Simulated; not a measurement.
All numbers below come from DFT PBE, scalar-relativistic, plane waves, PAW. Several structures of Si6Sn were relaxed, and the powder pattern of one of them was computed from 10° to 70° in 2θ (λ = 1.5406 Å; lines under 1 % are left out).

Cu Kα1 powder pattern (kinematic, no thermal factors).
```json
{"2θ (°)": "18.73", "relative intensity": "21"}
{"2θ (°)": "26.61", "relative intensity": "44"}
{"2θ (°)": "32.74", "relative intensity": "100"}
{"2θ (°)": "37.98", "relative intensity": "4"}
{"2θ (°)": "42.67", "relative intensity": "6"}
{"2θ (°)": "51.00", "relative intensity": "55"}
{"2θ (°)": "54.80", "relative intensity": "15"}
{"2θ (°)": "58.44", "relative intensity": "3"}
{"2θ (°)": "61.94", "relative intensity": "15"}
{"2θ (°)": "65.32", "relative intensity": "13"}
{"2θ (°)": "68.62", "relative intensity": "1"}
```

Question: Which structure gives it?
A.

Space group Im-3m (No. 229). a = 6.695 Å, b = 6.695 Å, c = 6.695 Å, α = 90.00°, β = 90.00°, γ = 90.00°
```csv
atom,site,symmetry,x,y,z
Si,12d,-4m.2,0.2500,0.5000,0.0000
Sn,2a,m-3m,0.0000,0.0000,0.0000
```

B.

Space group P6/mmm (No. 191). a = 5.374 Å, b = 5.374 Å, c = 4.992 Å, α = 90.00°, β = 90.00°, γ = 120.00°
```json
{"atom": "Si", "site": "6i", "symmetry": "2mm", "x": "0.5000", "y": "0.0000", "z": "0.2547"}
{"atom": "Sn", "site": "1a", "symmetry": "6/mmm", "x": "0.0000", "y": "0.0000", "z": "0.0000"}
```

C.

Space group P6/m (No. 175). a = 7.323 Å, b = 7.323 Å, c = 2.619 Å, α = 90.00°, β = 90.00°, γ = 120.00°
```
atom  site  symmetry       x       y       z
  Si    6j       m.. 0.3086  0.4527  0.0000
  Sn    1a     6/m.. 0.0000  0.0000  0.0000
```

Answer: A. Its strongest line, at 2θ = 32.74°, has d = λ/(2 sin θ) = 2.733 Å and is the (2 1 1) reflection of the conventional Im-3m cell with a = 6.695 Å. The others have their strongest lines at 38.7° (B); 37.5° (C).

The cells needn't be stable.
